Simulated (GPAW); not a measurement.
# ZrB (Pmm2) in GPAW: convergence with k mesh

Aim: find how far k mesh must go before the results for ZrB settle, at PBE. This setting moves, with any that are tied to it; all else stays.

All numbers are computed with GPAW 26.7.0; they aren't measurements. Logs are shortened: lines on timing, memory, paths and dates and some standing lists are left out, and cuts for length are marked. The log counts tension as positive stress, the text compression.

### Step 1. Starting point

Symmetry: Pmm2, No. 25, orthorhombic system. Conventional cell: a = 3.306 Å, b = 3.355 Å, c = 2.943 Å, α = 90.00°, β = 90.00°, γ = 90.00°. Zr (site symmetry mm2) is surrounded by 8 B at 2.60 to 2.99 Å and 2 Zr at 2.94 Å. Around B (site symmetry mm2) lie 8 Zr at 2.60 to 2.99 Å and 2 B at 2.94 Å.

The cell was built by a generator and needn't be a form met in nature.

### Step 2. With k mesh 2 × 2 × 2

run.py reads:

```python
from ase.dft.bandgap import bandgap
from ase.io import read, write
from ase.units import GPa
from gpaw import GPAW, PW

atoms = read('ZrB.xyz')

calc = GPAW(mode=PW(800),
            xc='PBE',
            kpts={'size': (2, 2, 2), 'gamma': True},
            occupations={'name': 'fermi-dirac', 'width': 0.05},
            nbands=17,
            convergence={'density': 1e-05, 'energy': 1e-05},
            maxiter=100,
            txt='gpaw.txt')
atoms.calc = calc
energy = atoms.get_potential_energy()
forces = atoms.get_forces()
stress = atoms.get_stress()
calc.write('gs.gpw')
write('result.traj', atoms)
print(f'Energy: {energy:.6f} eV')
print('Forces (eV/A):')
print(forces.round(4))
print('Stress (GPa):', (stress / GPa).round(3))
print('Fermi level:', round(calc.get_fermi_level(), 4), 'eV')
print(f'Gap: {bandgap(calc)[0]:.4f} eV, direct: {bandgap(calc, direct=True)[0]:.4f} eV')
```

ZrB.xyz reads:

```xyz
2
Lattice="3.3062878900 0.0000000000 0.0000000000 0.0000000000 3.3548418900 0.0000000000 0.0000000000 0.0000000000 2.9433425900" Properties=species:S:1:pos:R:3 pbc="T T T"
Zr     0.0000000000      1.6774209450      0.4209572693
B      1.6531439450      0.0000000000      2.2618614146
```

Potentials or basis: GPAW PAW data sets (gpaw-data 1.2.1), pw.

Command:

```console
OMP_NUM_THREADS=1 python run.py
```

gpaw.txt:

```text
__  _  _
 | _ |_)|_||  |
 |__||  | ||/\| - 26.7.0

Input parameters:
  mode=PW(ecut=800.0),
  convergence={'density': 1e-05, 'energy': 1e-05},
  kpts=MonkhorstPack(size=(2, 2, 2), gamma=True),
  maxiter=100,
  nbands=17,
  occupations=Occupations(name='fermi-dirac', width=0.05),
  xc=XC(name='PBE')

Diagonalizing LCAO Hamiltonian
Converting LCAO to pw mode
   .-------.
  /|       |
 * |       |
 | | B     |
 |Zr-------.
 |/       /
 *-------*

Atoms  # Å, Bohr magnetons
|   | symbol |        x |        y |        z |    initial magnetic moments |
|---|--------|----------|----------|----------|-----------------------------|
| 0 |     Zr | 0.000000 | 1.677421 | 0.420957 | ( 0.0000,  0.0000,  0.0000) |
| 1 |      B | 1.653144 | 0.000000 | 2.261861 | ( 0.0000,  0.0000,  0.0000) |

Unit cell  # Å
| periodic |        x |        y |        z |  lengths |    angles |
|----------|----------|----------|----------|----------|-----------|
|      yes | 3.306288 | 0.000000 | 0.000000 | 3.306288 | 90.000000 |
|      yes | 0.000000 | 3.354842 | 0.000000 | 3.354842 | 90.000000 |
|      yes | 0.000000 | 0.000000 | 2.943343 | 2.943343 | 90.000000 |

Number of symmetries: 4
Symmetry operations  # r_c * U_cc + t_c -> r_c
|   | kind |            matrix            |
|---|------|------------------------------|
| 0 |  E   |  1, 0, 0,  0, 1, 0,  0, 0, 1 |
| 1 |  σ   |  1, 0, 0,  0,-1, 0,  0, 0, 1 |
| 2 |  σ   | -1, 0, 0,  0, 1, 0,  0, 0, 1 |
| 3 |  C2  | -1, 0, 0,  0,-1, 0,  0, 0, 1 |

BZ-sampling:
  Number of BZ points: 8
  Number of IBZ points: 8

  Monkhorst-Pack size: [2, 2, 2]
  Monkhorst-Pack shift: [0.25, 0.25, 0.25]

K-points  # in reciprocal-cell coordinates
|   |                                coordinates |     weight |
|---|--------------------------------------------|------------|
| 0 | (  0.00000000,   0.00000000,   0.00000000) | 0.12500000 |
| 1 | (  0.00000000,   0.00000000,   0.50000000) | 0.12500000 |
| 2 | (  0.00000000,   0.50000000,   0.00000000) | 0.12500000 |
| 3 | (  0.00000000,   0.50000000,   0.50000000) | 0.12500000 |
| 4 | (  0.50000000,   0.00000000,   0.00000000) | 0.12500000 |
| 5 | (  0.50000000,   0.00000000,   0.50000000) | 0.12500000 |
| 6 | (  0.50000000,   0.50000000,   0.00000000) | 0.12500000 |
| 7 | (  0.50000000,   0.50000000,   0.50000000) | 0.12500000 |

Plane wave coefficients: 1712
Cutoff: 800.0 eV

Spin-components: 1 (collinear spins)
Bands:           17
Projectors:      11
Spin-degeneracy: 2
Datatype:        complex128

Parallelization:
  kpt:    1
  domain: 1
  band:   1

Density:
  Valence electrons: 15.0
  Components: 1
  Grid points: [24 24 20]
  Charge: 0.0  # |e|

Potential:
  Grid points: [24 24 20]

species:
  Zr:
    name:    Zirconium
    Z:       40.0
    valence: 12
    core:    28
    charge:  0.0  # [|e|]
    compensation charges:
      type: gauss
      rc: 0.40  # [Å]
      lmax: 2
    cutoffs:
      filter: 2.39  # [Å]
      core: 1.59  # [Å]
    projectors
    | kind |    occ | energy [eV] | rcut [Å] |
    |------|--------|-------------|----------|
    |   4s |  2.000 |     -54.478 |    1.323 |
    |   5s |  2.000 |      -4.438 |    1.323 |
    |   4p |  6.000 |     -32.467 |    1.334 |
    |   5p |  0.000 |      -1.470 |    1.334 |
    |   4d |  2.000 |      -3.600 |    1.244 |
    |    d |        |      23.611 |    1.244 |

    Using partial waves for Zr as LCAO basis

  B:
    name:    Boron
    Z:       5.0
    valence: 3
    core:    2
    charge:  0.0  # [|e|]
    compensation charges:
      type: gauss
      rc: 0.20  # [Å]
      lmax: 2
    cutoffs:
      filter: 1.14  # [Å]
      core: 1.38  # [Å]
    projectors
    | kind |    occ | energy [eV] | rcut [Å] |
    |------|--------|-------------|----------|
    |   2s |  2.000 |      -9.443 |    0.635 |
    |   2p |  1.000 |      -3.606 |    0.635 |
    |    s |        |      17.768 |    0.635 |
    |    p |        |      23.605 |    0.635 |
    |    d |        |       0.000 |    0.635 |

    Using partial waves for B as LCAO basis

Reference energy: -98563.060802  # eV

eigensolver:
  PPCG
  Converge bands: occupied
  niter=2

density mixing:
  MSR1-Mixer
  Pratt-step length: 0.05
  Maximum mixing coefficient: 0.75
  Old densities: 10
  SVD Regularization: 0.005
  Good broyden scale: 1.0
  Trust region scale: 1.0
  Backstep threshold: 4.0
  History deletion threshold: 6.0
  Fourier metric: weight=20.0, sigma=0.015

occupation numbers:
  Fermi-Dirac:
    width: 0.0500  # eV

poisson solver:
  ecut: 6400.0  # eV

xc functional:
  name: PBE with 2 nearest neighbor stencil

convergence criteria:
- Maximum integral of absolute [dens]ity change: 1e-05 electrons / valence electron
- Maximum [total energy] change in last 3 cyles: 1e-05 eV / valence electron
- Maximum integral of absolute [eigenst]ate change: 4e-08 eV^2 / valence electron
maximum number of iterations: 100

SCF iterations
|iter     | |      energy | eigst |  dens |
|---------|-|-------------|-------|-------|
|iter:   1| |  -14.845083 | -0.00 |       |
|iter:   2| |  -14.759891 | -1.67 | -1.08 |
|iter:   3| |  -14.500219 | -1.52 | -1.13 |
|iter:   4| |  -14.497624 | -2.53 | -1.65 |
|iter:   5| |  -14.499279 | -3.67 | -2.11 |
|iter:   6| |  -14.499273 | -4.93 | -2.82 |
|iter:   7| |  -14.499258c| -5.76 | -3.35 |
|iter:   8| |  -14.499260c| -7.17 | -4.25 |
|iter:   9| |  -14.499261c| -7.91c| -4.73 |
|iter:  10| |  -14.499261c| -8.26c| -5.44c|

Converged in 10 steps
Energy contributions relative to reference atoms: (reference = -98563.060802)

Energy contributions:
  Kinetic:          -3.559684
  Coulomb:           0.501846
  Zero:              0.361474
  External:          0.000000
  Xc:              -11.797837
  Entropy:          -0.010118
  Spinorbit:         0.000000
  ----------------------------
  Free energy:     -14.504320
  Extrapolated:    -14.499261

dipole moment: (-12.072214, -5.181512, -4.880947)  # |e|*Ang

Fermi level: 7.900
Eigenvalues  # (at kpt = [0.000, 0.000, 0.000])
| band index |      eig [eV] | occ [0-2] |
|------------|---------------|-----------|
|          0 |       -40.360 |     2.000 |
|          1 |       -18.298 |     2.000 |
|          2 |       -18.273 |     2.000 |
|          3 |       -17.726 |     2.000 |
|          4 |        -0.519 |     2.000 |
|          5 |         6.838 |     2.000 |
|          6 |         6.989 |     2.000 |
|          7 |         9.737 |     0.000 |
|          8 |         9.941 |     0.000 |
|          9 |        11.586 |     0.000 |
|         10 |        12.863 |     0.000 |
|         11 |        13.048 |     0.000 |
|         12 |        13.105 |     0.000 |
|         13 |        16.168 |     0.000 |
|         14 |        20.721 |     0.000 |
|        ... |               |           |
|         16 |        24.461 |     0.000 |

No gap
No difference between direct/indirect transitions

Forces  # eV/Ang
|       x |       y |        z |
|---------|---------|----------|
| 0.00000 | 0.00000 | -0.19042 |  # Zr   0
| 0.00000 | 0.00000 |  0.19034 |  # B    1

Stress tensor  # eV/Ang^3
|        x |        y |        z |
|----------|----------|----------|
| 0.096310 | 0.000000 | 0.000000 |
| 0.000000 | 0.030897 | 0.000000 |
| 0.000000 | 0.000000 | 0.206349 |

# Writing to gs.gpw (mode='')
```

stdout:

```text
Energy: -14.499261 eV
Forces (eV/A):
[[ 0.      0.     -0.1904]
 [ 0.      0.      0.1903]]
Stress (GPa): [15.431  4.95  33.061  0.     0.     0.   ]
Fermi level: 7.8999 eV
Gap: 0.0000 eV, direct: 0.0000 eV
```

It took 9 s on 1 thread of Arm Neoverse N1, shared host; peak memory 0.15 GiB.

What came out:

```yaml
Free_energy: -14.5043 eV
Pressure: -17.8 GPa
Largest_force: 0.190 eV/Å
Band_gap_on_the_k_mesh: none (metal or under the smearing width)
```

### Step 3. With k mesh 3 × 3 × 3

Changes to run.py since step 2:

```diff
@@ -9,3 +9,3 @@
             xc='PBE',
-            kpts={'size': (2, 2, 2), 'gamma': True},
+            kpts={'size': (3, 3, 3), 'gamma': True},
             occupations={'name': 'fermi-dirac', 'width': 0.05},
```

ZrB.xyz is that of step 2.

Potentials or basis: GPAW PAW data sets (gpaw-data 1.2.1), pw.

Command:

```console
OMP_NUM_THREADS=1 python run.py
```

Wall time 9.2 s (1 thread of Arm Neoverse N1, shared host); peak memory 0.15 GiB.

What came out:

```yaml
Free_energy: -13.6995 eV
Pressure: -17.3 GPa
Largest_force: 0.357 eV/Å
Band_gap_on_the_k_mesh: none (metal or under the smearing width)
```

### Step 4. With k mesh 4 × 3 × 4

Changes to run.py since step 3:

```diff
@@ -9,3 +9,3 @@
             xc='PBE',
-            kpts={'size': (3, 3, 3), 'gamma': True},
+            kpts={'size': (4, 3, 4), 'gamma': True},
             occupations={'name': 'fermi-dirac', 'width': 0.05},
```

ZrB.xyz is that of step 3.

Command:

```console
OMP_NUM_THREADS=1 python run.py
```

Run time: 17 s. Hardware: 1 thread of Arm Neoverse N1, shared host; peak memory 0.15 GiB.

Results:

- Free energy: -13.5758 eV
- Pressure: -17.1 GPa
- Largest force: 0.175 eV/Å
- Band gap on the k mesh: none (metal or under the smearing width)

### Step 5. With k mesh 4 × 4 × 5

Changes to run.py since step 4:

```diff
@@ -9,3 +9,3 @@
             xc='PBE',
-            kpts={'size': (4, 3, 4), 'gamma': True},
+            kpts={'size': (4, 4, 5), 'gamma': True},
             occupations={'name': 'fermi-dirac', 'width': 0.05},
```

ZrB.xyz is that of step 4.

Command:

```console
OMP_NUM_THREADS=1 python run.py
```

It took 26 s on 1 thread of Arm Neoverse N1, shared host; peak memory 0.16 GiB.

It converged, with:

* Free energy: -13.5563 eV
* Pressure: -16.3 GPa
* Largest force: 0.025 eV/Å
* Band gap on the k mesh: none (metal or under the smearing width)

### Step 6. With k mesh 5 × 5 × 6

Changes to run.py since step 5:

```diff
@@ -9,3 +9,3 @@
             xc='PBE',
-            kpts={'size': (4, 4, 5), 'gamma': True},
+            kpts={'size': (5, 5, 6), 'gamma': True},
             occupations={'name': 'fermi-dirac', 'width': 0.05},
```

ZrB.xyz is that of step 5.

Potentials or basis: GPAW PAW data sets (gpaw-data 1.2.1), pw.

Command:

```console
OMP_NUM_THREADS=1 python run.py
```

It took 33 s on 1 thread of Arm Neoverse N1, shared host; peak memory 0.16 GiB.

Results (log left out):

* Free energy: -13.6095 eV
* Pressure: -16.3 GPa
* Largest force: 0.258 eV/Å
* Band gap on the k mesh: none (metal or under the smearing width)

### Step 7. With k mesh 6 × 6 × 7

Changes to run.py since step 6:

```diff
@@ -9,3 +9,3 @@
             xc='PBE',
-            kpts={'size': (5, 5, 6), 'gamma': True},
+            kpts={'size': (6, 6, 7), 'gamma': True},
             occupations={'name': 'fermi-dirac', 'width': 0.05},
```

ZrB.xyz is that of step 6.

Command:

```console
OMP_NUM_THREADS=1 python run.py
```

Run time: 54 s. Hardware: 1 thread of Arm Neoverse N1, shared host; peak memory 0.19 GiB.

Results (log left out):

| Quantity | Value |
| --- | --- |
| Free energy | -13.6373 eV |
| Pressure | -16.5 GPa |
| Largest force | 0.208 eV/Å |
| Band gap on the k mesh | none (metal or under the smearing width) |

### Step 8. With k mesh 7 × 7 × 8

Changes to run.py since step 7:

```diff
@@ -9,3 +9,3 @@
             xc='PBE',
-            kpts={'size': (6, 6, 7), 'gamma': True},
+            kpts={'size': (7, 7, 8), 'gamma': True},
             occupations={'name': 'fermi-dirac', 'width': 0.05},
```

ZrB.xyz is that of step 7.

Command:

```console
OMP_NUM_THREADS=1 python run.py
```

Run time: 66 s. Hardware: 1 thread of Arm Neoverse N1, shared host; peak memory 0.2 GiB.

The run converged. Its results:

```yaml
Free_energy: -13.6353 eV
Pressure: -16.5 GPa
Largest_force: 0.182 eV/Å
Band_gap_on_the_k_mesh: none (metal or under the smearing width)
```

### Step 9. With k mesh 9 × 9 × 10

Changes to run.py since step 8:

```diff
@@ -9,3 +9,3 @@
             xc='PBE',
-            kpts={'size': (7, 7, 8), 'gamma': True},
+            kpts={'size': (9, 9, 10), 'gamma': True},
             occupations={'name': 'fermi-dirac', 'width': 0.05},
```

ZrB.xyz is that of step 8.

Potentials or basis: GPAW PAW data sets (gpaw-data 1.2.1), pw.

Command:

```console
OMP_NUM_THREADS=1 python run.py
```

Wall time 1.8 min (1 thread of Arm Neoverse N1, shared host); peak memory 0.26 GiB.

Results (log left out):

| Property | Result |
| --- | --- |
| Free energy | -13.6391 eV |
| Pressure | -16.6 GPa |
| Largest force | 0.163 eV/Å |
| Band gap on the k mesh | none (metal or under the smearing width) |

### Step 10. With k mesh 11 × 11 × 12

Changes to run.py since step 9:

```diff
@@ -9,3 +9,3 @@
             xc='PBE',
-            kpts={'size': (9, 9, 10), 'gamma': True},
+            kpts={'size': (11, 11, 12), 'gamma': True},
             occupations={'name': 'fermi-dirac', 'width': 0.05},
```

ZrB.xyz is that of step 9.

Command:

```console
OMP_NUM_THREADS=1 python run.py
```

Run time: 3.2 min. Hardware: 1 thread of Arm Neoverse N1, shared host; peak memory 0.34 GiB.

The run converged. Its results:

```
Free energy            : -13.6307 eV
Pressure               : -16.5 GPa
Largest force          : 0.189 eV/Å
Band gap on the k mesh : none (metal or under the smearing width)
```

### Step 11. The series at a glance

```csv
k mesh,"energy less the tightest run, at zero smearing (meV/atom)",pressure (GPa),largest force (eV/Å),SCF cycles,CPU time (s),peak memory (GiB)
2 × 2 × 2,-438.79,-17.81,0.190,10,9,0.15
3 × 3 × 3,-32.03,-17.34,0.357,10,9.2,0.15
4 × 3 × 4,28.51,-17.08,0.175,10,17,0.15
4 × 4 × 5,39.39,-16.32,0.025,10,26,0.16
5 × 5 × 6,10.62,-16.30,0.258,10,33,0.16
6 × 6 × 7,-3.85,-16.47,0.208,10,54,0.19
7 × 7 × 8,-2.75,-16.50,0.182,10,66,0.2
9 × 9 × 10,-5.31,-16.55,0.163,10,110,0.26
11 × 11 × 12,0.00,-16.52,0.189,10,190,0.34
```

Against the tightest run, the pressure stays within 0.1 GPa from 6 × 6 × 7 on. Not settled before the last step: the energy (to 1 meV/atom), the largest force (to 0.005 eV/Å). Meshes of other sizes hit other points, so gaps and Fermi surfaces needn't settle smoothly. The tightest run that finished is the yardstick and may itself not be fully converged.

Caveats: so large a pressure means that the cell lies far from this level's equilibrium, or that cutoff or potentials fall short.
